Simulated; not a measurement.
Structure: Rb2TeI6 in the vacancy-ordered double perovskite structure, at its r2SCAN minimum. Space group Fm-3m (No. 225), cubic; a = 11.770 Å in the conventional setting, 45.30 Å³ an atom. Rb is surrounded by 12 I at 4.16 Å; Te is surrounded by 6 I at 2.95 Å; I is surrounded by 1 Te at 2.95 Å and 4 Rb at 4.16 Å.

```cif
data_structure
_symmetry_space_group_name_H-M 'Fm-3m'
_symmetry_Int_Tables_number 225
_cell_length_a 11.7702
_cell_length_b 11.7702
_cell_length_c 11.7702
_cell_angle_alpha 90.000
_cell_angle_beta 90.000
_cell_angle_gamma 90.000
_cell_volume 1630.62
loop_
_atom_site_label
_atom_site_type_symbol
_atom_site_symmetry_multiplicity
_atom_site_Wyckoff_symbol
_atom_site_fract_x
_atom_site_fract_y
_atom_site_fract_z
_atom_site_occupancy
Rb1 Rb 8 c 0.25000 0.75000 0.75000 1
Te1 Te 4 a 0.00000 0.00000 0.00000 1
I1 I 24 e 0.74942 0.00000 0.00000 1
```

3 runs of the program on this cell differ in the functional (and in the settings that go with it). Levels are in eV from each run's valence top; v1 is the last filled band, c1 the first empty one.

Run A, mean stress 0.0 GPa (compression positive):

| point | v5 | v3 | v1 | c1 | c2 | c3 |
| --- | --- | --- | --- | --- | --- | --- |
| Γ | -0.72 | 0.00 | 0.00 | 2.23 | 2.23 | 2.23 |
| X | -0.84 | -0.77 | -0.02 | 2.46 | 2.46 | 2.61 |
| U | -0.84 | -0.64 | -0.05 | 2.26 | 2.58 | 2.70 |
| L | -0.47 | -0.36 | -0.33 | 1.52 | 2.89 | 2.89 |
| W | -0.86 | -0.38 | -0.02 | 2.47 | 2.55 | 2.55 |

Run B, mean stress +0.1 GPa (compression positive):

| point | v5 | v3 | v1 | c1 | c2 | c3 |
| --- | --- | --- | --- | --- | --- | --- |
| Γ | -0.84 | -0.14 | -0.14 | 2.60 | 2.60 | 2.60 |
| X | -0.94 | -0.85 | 0.00 | 2.86 | 2.86 | 3.02 |
| U | -0.96 | -0.76 | -0.03 | 2.64 | 2.99 | 3.12 |
| L | -0.63 | -0.48 | -0.32 | 1.86 | 3.32 | 3.32 |
| W | -1.02 | -0.54 | 0.00 | 2.86 | 2.95 | 2.95 |

Run C, mean stress +0.5 GPa (compression positive):

| point | v5 | v3 | v1 | c1 | c2 | c3 |
| --- | --- | --- | --- | --- | --- | --- |
| Γ | -0.71 | 0.00 | 0.00 | 1.96 | 1.96 | 1.96 |
| X | -0.83 | -0.75 | -0.02 | 2.21 | 2.21 | 2.35 |
| U | -0.82 | -0.63 | -0.16 | 2.01 | 2.33 | 2.45 |
| L | -0.46 | -0.39 | -0.36 | 1.27 | 2.64 | 2.64 |
| W | -0.84 | -0.37 | -0.14 | 2.22 | 2.30 | 2.30 |

Task: Match the runs to PBE, r2SCAN, HSE06.

Result: A is r2SCAN, B is HSE06, C is PBE. In order of the gap: PBE 1.27, r2SCAN 1.52, HSE06 1.86 eV.

These are computed values for a spin-unpolarised cell that may be hypothetical; none is a measurement.

Spin-orbit coupling is left out, which matters wherever the heavy atoms make up the band edges.

The program warns that its thresholds are loose for a hybrid's stress.

The meshes of the hybrids are coarse, so their gaps aren't converged to the digits shown.

Wall time of the runs with 9 atoms in the input: r2SCAN single point, 24 s; PBE band structure, 27 s; PBE relaxation, 39 s; r2SCAN relaxation, 95 s; HSE06 single point, 3.1 min. They ran on 4 threads (processor not recorded). Launch command: `dft run input.yaml --threads 4 --pin off --max-ram 5529MiB --backend cpu --events-out ev --progress --plain --runs-dir out`. This isn't a like-for-like benchmark. The program was a development build.
